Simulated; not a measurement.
Computed with DFT PBE, scalar-relativistic, plane waves, PAW, and for the lanthanide a 4f-in-core norm-conserving potential. All cells share a 690 eV cutoff and Γ-centred k meshes spaced at most about 0.3 Å⁻¹ (about 0.25 or finer for metals, 2π included). No spin polarisation.

Each guess is relaxed in cell and atoms at zero pressure, on a coarse mesh first where it starts far from rest and then on a converged one. The steps can't lower the symmetry of the start, but it can rise. Energies are static (0 K, no zero-point motion).

Two unrelaxed guesses for Tb4S:

A.

Space group Pm-3m (No. 221). a = 5.368 Å, b = 5.368 Å, c = 5.368 Å, α = 90.00°, β = 90.00°, γ = 90.00°
| atom | site | symmetry | x | y | z |
| --- | --- | --- | --- | --- | --- |
| Tb | 1a | m-3m | 0.0000 | 0.0000 | 0.0000 |
| Tb | 3d | 4/mm.m | 0.5000 | 0.0000 | 0.0000 |
| S | 1b | m-3m | 0.5000 | 0.5000 | 0.5000 |

B.

Space group I4/mmm (No. 139). a = 7.167 Å, b = 7.167 Å, c = 5.603 Å, α = 90.00°, β = 90.00°, γ = 90.00°
| atom | site | symmetry | x | y | z |
| --- | --- | --- | --- | --- | --- |
| Tb | 8h | m.2m | 0.7710 | 0.7710 | 0.0000 |
| S | 2b | 4/mmm | 0.0000 | 0.0000 | 0.5000 |

Question: Where do they end, and which end is lower?

Answer: B ends lower, by 0.72 eV/atom. A: Pm-3m at 30.9 Å³/atom → Pm-3m at 34.3 Å³/atom; B: I4/mmm at 28.8 Å³/atom → I4/mmm at 34.0 Å³/atom. Counting Tb atoms around S (those within 1.25 times the shortest such distance or 1.15 times the sum of covalent radii, 1.27 where that leaves under three; a plus sign parts nearer from farther groups; the shortest distance is added where it exceeds 1.18 times the sum of covalent radii), the end of A has S 12+8 from 3.9 Å and the end of B has S 4. End of A. Conventional cell: a = 5.555 Å. Tb on a site of symmetry m-3m has 6 Tb at 2.78 Å; Tb on a site of symmetry 4/mmm has 2 Tb at 2.78 Å, 4 S at 3.93 Å and 8 Tb at 3.93 Å; S is surrounded by 12 Tb at 3.93 Å and 8 Tb at 4.81 Å. End of B. Conventional cell: a = 7.168 Å, c = 6.616 Å. Tb has 1 S at 2.58 Å, 2 Tb at 3.31 Å and 4 Tb at 3.51–3.65 Å; S is surrounded by 4 Tb at 2.58 Å.

Ends held by symmetry can be saddle points. Neither end is the lowest form computed: that has space group Pm-3m (No. 221) and lies 0.77 eV/atom below the better end. Even the lowest of the cells shown lies +0.11 eV/atom against the elements. Some types were kept out of the candidates beforehand, so the set may lack a known form.

The lanthanide is trivalent by construction, without f bands, f moments or other valences. The reference runs of the other elements, and any phases without the lanthanide, used 420 eV, which shifts energies against them by under 10 meV/atom. The lanthanide's reference is the lowest of its hcp, dhcp and fcc cells.
